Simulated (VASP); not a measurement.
# Ti2C (P-3m1) in VASP: settings compared

One crystal, Ti2C, is run at these levels: HSE(alpha, omega); tasks: single point.

Program: VASP 6.6.1. These are calculated values, not measurements. Logs are shortened: lines on timing, memory, paths and dates and some standing lists are left out, and cuts for length are marked.

### Step 1. The crystal as given

It takes space group P-3m1 (No. 164, trigonal). Conventional cell: a = 3.025 Å, b = 3.025 Å, c = 4.838 Å, α = 90.00°, β = 90.00°, γ = 120.00°. Ti (site symmetry 3m) is surrounded by 3 C at 2.10 Å. C (site symmetry -3m) is surrounded by 6 Ti at 2.10 Å.

The cell was built by a generator and needn't be a form met in nature.

### Step 2. Single point, HSE(alpha, omega)

Input file POSCAR:

```
Ti2C
1.0
    3.0246500000      0.0000000000      0.0000000000
   -1.5123200000      2.6194200000      0.0000000000
    0.0000000000      0.0000000000      4.8383900000
Ti C
2 1
Direct
    0.3333300000      0.6666700000      0.7593300000
    0.6666700000      0.3333300000      0.2406700000
    0.0000000000      0.0000000000      0.0000000000
```

Input file INCAR.step1:

```
SYSTEM = Ti2C
ALGO = Normal
EDIFF = 1E-5
ENCUT = 520
GGA = PE
ISIF = 2
ISMEAR = -1
LASPH = .TRUE.
LCHARG = .FALSE.
LREAL = .FALSE.
LWAVE = .TRUE.
NBANDS = 21
NELM = 60
PREC = Accurate
SIGMA = 0.05
```

Input file INCAR.step2:

```
SYSTEM = Ti2C
AEXX = 0.25
ALGO = Normal
EDIFF = 1E-6
ENCUT = 520
GGA = PE
HFSCREEN = 0.15
ISIF = 2
ISMEAR = -1
ISTART = 1
LASPH = .TRUE.
LCHARG = .FALSE.
LHFCALC = .TRUE.
LREAL = .FALSE.
LWAVE = .FALSE.
NBANDS = 21
NELM = 60
PREC = Accurate
PRECFOCK = Fast
SIGMA = 0.05
```

Input file KPOINTS:

```
k-points
0
G
  5 5 3
  0 0 0
```

Potentials or basis: VASP PAW PBE potentials, release 64 (Ti_sv, C).

The run is started by

```sh
cat potpaw_PBE.64/Ti_sv/POTCAR potpaw_PBE.64/C/POTCAR > POTCAR
cp INCAR.step1 INCAR
mpirun -np 1 vasp_std > vasp.out
cp INCAR.step2 INCAR
mpirun -np 1 vasp_std > vasp.out
```

OUTCAR:

```text
SYSTEM = Ti2C
   AEXX = 0.25
   EDIFF = 1E-6
   ENCUT = 520
   GGA = PE
   HFSCREEN = 0.15
   ISIF = 2
   ISMEAR = -1
   ISTART = 1
   LASPH = .TRUE.
   LHFCALC = .TRUE.
   LREAL = .FALSE.
   NELM = 60
   PREC = Accurate
   PRECFOCK = Fast

 ion  position               nearest neighbor table
   1  0.333  0.667  0.759-   3 2.10   3 2.10   3 2.10   2 2.91   2 2.91   2 2.91
   2  0.667  0.333  0.241-   3 2.10   3 2.10   3 2.10   1 2.91   1 2.91   1 2.91
   3  0.000  0.000  0.000-   1 2.10   2 2.10   1 2.10   2 2.10   2 2.10   1 2.10

  LATTYP: Found a hexagonal cell.
 ALAT       =     3.0246500000
 C/A-ratio  =     1.5996528524

  Lattice vectors:

 A1 = (   3.0246500000,   0.0000000000,   0.0000000000)
 A2 = (  -1.5123200000,   2.6194200000,   0.0000000000)
 A3 = (   0.0000000000,   0.0000000000,   4.8383900000)

Analysis of symmetry for initial positions (statically):
=====================================================================
 Subroutine PRICEL returns:
 Original cell was already a primitive cell.

 Routine SETGRP: Setting up the symmetry group for a
 hexagonal supercell.

 Subroutine GETGRP returns: Found  4 space group operations
 (whereof  4 operations were pure point group operations)
 out of a pool of 24 trial point group operations.

The static configuration has the point symmetry C_2h.

Analysis of symmetry for dynamics (positions and initial velocities):
=====================================================================
 Subroutine PRICEL returns:
 Original cell was already a primitive cell.

 Routine SETGRP: Setting up the symmetry group for a
 hexagonal supercell.

 Subroutine GETGRP returns: Found  4 space group operations
 (whereof  4 operations were pure point group operations)
 out of a pool of 24 trial point group operations.

The dynamic configuration has the point symmetry C_2h.

 Subroutine INISYM returns: Found  4 space group operations
 (whereof  4 operations are pure point group operations),
 and found     1 'primitive' translations

----------------------------------------------------------------------------------------

                                     Primitive cell

  volume of cell :      38.3337

  direct lattice vectors                    reciprocal lattice vectors
     3.024650000  0.000000000  0.000000000     0.330616766  0.190881320  0.000000000
    -1.512320000  2.619420000  0.000000000     0.000000000  0.381763902  0.000000000
     0.000000000  0.000000000  4.838390000     0.000000000  0.000000000  0.206680321

  length of vectors
     3.024650000  3.024644263  4.838390000     0.381763178  0.381763902  0.206680321

  position of ions in fractional coordinates (direct lattice)
     0.333330000  0.666670000  0.759330000
     0.666670000  0.333330000  0.240670000
     0.000000000  0.000000000  0.000000000

  ion indices of the primitive-cell ions
   primitive index   ion index
                 1           1
                 2           2
                 3           3

----------------------------------------------------------------------------------------

 KPOINTS: k-points

Automatic generation of k-mesh.
 Grid dimensions read from file:
 generate k-points for:    5    5    3

 Generating k-lattice:

  Cartesian coordinates                     Fractional coordinates (reciprocal lattice)
     0.066123353  0.038176264  0.000000000     0.200000000  0.000000000  0.000000000
     0.000000000  0.076352780  0.000000000     0.000000000  0.200000000  0.000000000
     0.000000000  0.000000000  0.068893440     0.000000000  0.000000000  0.333333333

  Length of vectors
     0.076352636  0.076352780  0.068893440

  Shift w.r.t. Gamma in fractional coordinates (k-lattice)
     0.000000000  0.000000000  0.000000000

 Subroutine IBZKPT returns following result:
 ===========================================

 Found     24 irreducible k-points:

 Following reciprocal coordinates:
            Coordinates               Weight
  0.000000  0.000000  0.000000      1.000000
  0.200000 -0.000000  0.000000      4.000000
 -0.200000  0.200000  0.000000      2.000000
  0.400000 -0.000000  0.000000      4.000000
 -0.400000  0.400000  0.000000      2.000000
  0.200000  0.200000  0.000000      2.000000
[... 16 lines left out ...]
  0.400000  0.400000  0.333333      4.000000
 -0.400000 -0.200000  0.333333      4.000000
   k-points           NKPTS =     24   k-points in BZ     NKDIM =     75   number of bands    NBANDS=     21
   number of dos      NEDOS =    301   number of ions     NIONS =      3
   total plane-waves  NPLWV =  20736
   dimension x,y,z NGX =    24 NGY =   24 NGZ =   36
   dimension x,y,z NGXF=    48 NGYF=   48 NGZF=   72
   ions per type =               2   1
   NGX,Y,Z   is equivalent  to a cutoff of  13.19, 13.19, 12.37 a.u.
   NGXF,Y,Z  is equivalent  to a cutoff of  26.38, 26.38, 24.74 a.u.
 SYSTEM =  Ti2C
   PREC   = accura    normal or accurate (medium, high low for compatibility)
   ISTART =      1    job   : 0-new  1-cont  2-samecut
   ICHARG =      0    charge: 1-file 2-atom 10-const
   ISPIN  =      1    spin polarized calculation?
   LNONCOLLINEAR =      F non collinear calculations
   LSORBIT =      F    spin-orbit coupling
   LASPH  =      T    aspherical Exc in radial PAW
   ENCUT  =  520.0 eV  38.22 Ry    6.18 a.u.   5.62  5.62  9.00*2*pi/ulx,y,z
   NELM   =     60;   NELMIN=  2; NELMDL=  0     # of ELM steps
   EDIFF  = 0.1E-05   stopping-criterion for ELM
   LREAL  =      F    real-space projection
   EDIFFG = 0.1E-04   stopping-criterion for IOM
   NSW    =      0    number of steps for IOM
   IBRION =     -1    ionic relax: 0-MD 1-quasi-New 2-CG
   NFREE  =      0    steps in history (QN), initial steepest desc. (CG)
   ISIF   =      2    stress and relaxation
   ISYM   =      3    0-nonsym 1-usesym 2-fastsym
   POTIM  = 0.5000    time-step for ionic-motion
   TEBEG  =    0.0;   TEEND  =   0.0 temperature during run
   PSTRESS=    0.0 pullay stress
   NELECT =      28.0000    total number of electrons
   NUPDOWN=      -1.0000    fix difference up-down
   EMIN   =  10.00;   EMAX   =-10.00  energy-range for DOS
   EFERMI =   0.00;   METHOD = LEGACY
   ISMEAR =    -1;   SIGMA  =   0.05  broadening in eV -4-tet -1-fermi 0-gaus
   EFERMI_NEDOS =   21; number of points for ismear=-14 and -15
   IALGO  =     38    algorithm
   IMIX   =      1    mixing-type and parameters
     AMIX     =   0.40;   BMIX     =  1.00
     AMIX_MAG =   1.60;   BMIX_MAG =  1.00
  volume/ion in A,a.u.               =      12.78        86.23
  Fermi-wavevector in a.u.,A,eV,Ry     =   1.474350  2.786117 29.575074  2.173707
  Thomas-Fermi vector in A             =   2.589132
   LORBIT       =      0    0 simple, 1 ext, 2 COOP (PROOUT), +10 PAW based schemes
   GGA     = PE    functional components
   LHFCALC =     T    Hartree Fock is set to
   PRECFOCK=fast      Normal, Fast or Accurate (Low or Medium for compatibility)
   ENCUT4O =  -1.0   cutoff for four orbital integrals eV
   NKREDX  =     1    reduce k-point grid by
   NKREDY  =     1    reduce k-point grid by
   NKREDZ  =     1    reduce k-point grid by
   AEXX    =    0.2500 exact exchange contribution
   HFSCREEN=    0.1500 screening length (either q_TF or 0.3 A-1)
   HFSCREENC=   0.1500 screening length for correlation (either q_TF or 0.3 A-1)
   ENCUTFOCK=  -1.0 apply spherical cutoff to Coloumb kernel
   IVDW    =     0    specifies the selected vdW correction
   LEPSILON=     F    determine dielectric tensor
   LRPA    =     F    only Hartree local field effects (RPA)
 non-spin polarized calculation
  energy-cutoff  :      520.00
  volume of cell :       38.33
 maximum number of plane-waves:      1085
  NGX = 14; NGY = 14; NGZ = 24

 number of electron      28.0000001 magnetization

 Free energy of the ion-electron system (eV)
  ---------------------------------------------------
  ext. energy  EPLUGINS =         0.00000000
  ---------------------------------------------------
  free energy    TOTEN  =       -32.33263427 eV

  energy without entropy =      -32.32392800  energy(sigma->0) =      -32.32828114

 E-fermi :   8.7429     XC(G=0):  -9.7429

 val. band max:        8.5569542980   @ k =   0.2000  -0.0000   0.0000
 cond. band min:       8.7492911316   @ k =  -0.2000   0.2000   0.3333
 fundamental gap:      0.1923368336
 Fermi energy:         8.7429454543

 k-point     1 :       0.0000    0.0000    0.0000
  band No.  band energies     occupation
      1     -52.9878      2.00000
      2     -52.8797      2.00000
      3     -27.9858      2.00000
      4     -27.3474      2.00000
      5     -27.3268      2.00000
      6     -27.3268      2.00000
[... 13 lines left out ...]
     20      12.1530      0.00000
     21      13.2904      0.00000

 k-point     2 :       0.2000   -0.0000    0.0000
  band No.  band energies     occupation
      1     -52.9585      2.00000
      2     -52.8684      2.00000
      3     -27.9108      2.00000
      4     -27.4958      2.00000
      5     -27.4017      2.00000
      6     -27.3829      2.00000
[... 13 lines left out ...]
     20      12.9037      0.00000
     21      14.3754      0.00000

 k-point     3 :      -0.2000    0.2000    0.0000
  band No.  band energies     occupation
      1     -52.9585      2.00000
      2     -52.8684      2.00000
      3     -27.9108      2.00000
      4     -27.4958      2.00000
      5     -27.4017      2.00000
      6     -27.3829      2.00000
[... 13 lines left out ...]
     20      12.9036      0.00000
     21      14.3754      0.00000
[... 457 lines left out ...]
 k-point    23 :       0.4000    0.4000    0.3333
  band No.  band energies     occupation
      1     -52.8767      2.00000
      2     -52.8635      2.00000
      3     -27.8205      2.00000
      4     -27.7715      2.00000
      5     -27.6039      2.00000
      6     -27.5097      2.00000
[... 13 lines left out ...]
     20      13.5379      0.00000
     21      14.6519      0.00000

 k-point    24 :      -0.4000   -0.2000    0.3333
  band No.  band energies     occupation
      1     -52.8767      2.00000
      2     -52.8635      2.00000
      3     -27.8205      2.00000
      4     -27.7715      2.00000
      5     -27.6039      2.00000
      6     -27.5097      2.00000
[... 13 lines left out ...]
     20      13.5379      0.00000
     21      14.6519      0.00000

------------------------ aborting loop because EDIFF is reached ----------------------------------------

  FORCE on cell =-STRESS in cart. coord.  units (eV):
  Direction    XX          YY          ZZ          XY          YZ          ZX
  --------------------------------------------------------------------------------------
  -------------------------------------------------------------------------------------
  Total        0.2978161      0.2943308      0.8320602     -0.0030170      0.0000845     -0.0001459
  in kB       12.4473703     12.3017020     34.7763639     -0.1260989      0.0035315     -0.0060961
  external PRESSURE =      19.8418121 kB  Pullay stress =       0.0000000 kB

 VOLUME and BASIS-vectors are now :
 -----------------------------------------------------------------------------
  energy-cutoff  :      520.00
  volume of cell :       38.33
      direct lattice vectors                 reciprocal lattice vectors
     3.024650000  0.000000000  0.000000000     0.330616766  0.190881320  0.000000000
    -1.512320000  2.619420000  0.000000000     0.000000000  0.381763902  0.000000000
     0.000000000  0.000000000  4.838390000     0.000000000  0.000000000  0.206680321

 POSITION                                       TOTAL-FORCE (eV/Angst)
 -----------------------------------------------------------------------------------
     -0.00001      1.74629      3.67393         0.000142     -0.000082      0.284063
      1.51234      0.87313      1.16446        -0.000142      0.000082     -0.284063
      0.00000      0.00000      0.00000        -0.000000      0.000000      0.000000
 -----------------------------------------------------------------------------------
    total drift:                               -0.000009     -0.000004     -0.000000

  FREE ENERGIE OF THE ION-ELECTRON SYSTEM (eV)
  ---------------------------------------------------
  free  energy   TOTEN  =       -32.3326342737 eV

  energy  without entropy=      -32.3239280049  energy(sigma->0) =      -32.32828114
```

Wall time 29 min (1 thread of Intel Xeon Platinum 8375C at 2.90GHz (Ice Lake), shared host); peak memory 0.27 GiB.

What came out:

```
Free energy            : -32.3326 eV
Pressure               : 2.0 GPa
Largest force          : 0.284 eV/Å
Band gap on the k mesh : none (metal or under the smearing width)
```

Forces on the atoms (eV/Å):
```
Ti   0.000  0.000  0.284
Ti   0.000  0.000 -0.284
C    0.000  0.000  0.000
```

Caveat: the k mesh is coarse (spacing up to 0.48 Å⁻¹), so the values aren't converged, least of all with exact exchange; the PAW data sets were made with another functional, which shifts forces and pressure a little.

[end of part 1 of 2]
